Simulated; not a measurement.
Computed with an electronic-structure code, DFT PBE, scalar-relativistic, plane waves, PAW. All cells share a 420 eV cutoff and Γ-centred k meshes spaced about 0.3 Å⁻¹ or finer (0.25 for metals, 2π included). No spin polarisation.

These are static total energies at zero pressure.

Two relaxed structures of P₃C:

1.

```yaml
crystal:
  lattice:
    - [3.13225, 1.80841, 3.62886]
    - [-3.13225, 1.80841, 3.62886]
    - [0.00000, -3.61682, 3.62886]
  atoms:
    - { symbol: P, position: [0.26585, 0.78842, 0.26585] }
    - { symbol: P, position: [0.78842, 0.26585, 0.26585] }
    - { symbol: P, position: [0.26585, 0.26585, 0.78842] }
    - { symbol: P, position: [0.73415, 0.21158, 0.73415] }
    - { symbol: P, position: [0.73415, 0.73415, 0.21158] }
    - { symbol: P, position: [0.21158, 0.73415, 0.73415] }
    - { symbol: C, position: [0.14704, 0.14704, 0.14704] }
    - { symbol: C, position: [0.85296, 0.85296, 0.85296] }
```

2.

```yaml
crystal:
  lattice:
    - [4.50747, 0.00000, 0.00000]
    - [0.00000, 6.30818, 0.00000]
    - [-2.14915, 0.00000, 5.28930]
  atoms:
    - { symbol: P, position: [0.83754, 0.50000, 0.80283] }
    - { symbol: P, position: [0.54034, 0.77838, 0.81243] }
    - { symbol: P, position: [0.54034, 0.22162, 0.81243] }
    - { symbol: P, position: [0.16246, 0.50000, 0.19717] }
    - { symbol: P, position: [0.45966, 0.77838, 0.18757] }
    - { symbol: P, position: [0.45966, 0.22162, 0.18757] }
    - { symbol: C, position: [0.16145, 0.00000, 0.06757] }
    - { symbol: C, position: [0.83856, 0.00000, 0.93243] }
```

Task: Which form is favoured at zero pressure, and by what margin per atom?

Result: Cell 2 is lower, by 37 meV/atom. Cell 1 has space group R-3m (No. 166), 15.4 Å³/atom and no gap on its mesh; cell 2 has space group P2/m (No. 10), 18.8 Å³/atom and a gap of 0.06 eV. Counting P atoms around C (those within 1.25 times the shortest such distance or 1.15 times the sum of covalent radii, 1.27 where that leaves under three), cell 1 has C 3 and cell 2 has C 2. Cell 1 holds P–P units of three or more atoms (shortest 2.30 Å); cell 2 holds P–P chains (shortest 2.18 Å) and C–C pairs (shortest 1.37 Å). Even the lower one lies +0.33 eV/atom against the reference forms of the elements (uncorrected), so neither is stable at this level. In cell 1, P has 1 C at 1.78 Å and 2 P at 2.30 Å; C is surrounded by 3 P at 1.78 Å. In cell 2, around P on a site of symmetry m lie 3 P at 2.18–2.22 Å; P on a site of symmetry 1 is surrounded by 1 C at 1.88 Å and 2 P at 2.22–2.30 Å; around C lie 1 C at 1.37 Å and 2 P at 1.88 Å. Both come from trial cells of a structure search.

No dispersion correction is applied, so the spacing and binding between layers, chains or molecules are poorly described (R-3m, P2/m), and this can change margins and order among such cells. Trial moments fell under 0.15 μB along the way in R-3m; another start might hold them. Small gaps are read on the mesh alone, and bands can cross between its points. With atoms moved at random, cell 2 came back. Cell 1 had no clear such test and can be a saddle point.

Wall-clock times, where recorded: PBE single point (2 runs, 8 atoms), 24 to 26 s each on one thread; PBE cell relaxation (2 runs, 8 atoms), 41 to 90 s each on one thread; PBE phonon run, 8.5 min on 3 threads. They ran on Intel Xeon Platinum 8259CL (Skylake/Cascade Lake). Launch command of the longest: `dft run input.yaml --threads 3 --pin off --max-ram 7680MiB --backend cpu --events-out ev --progress --plain --runs-dir out`. This isn't a like-for-like benchmark. The hosts were shared with other jobs. The program was a development build.
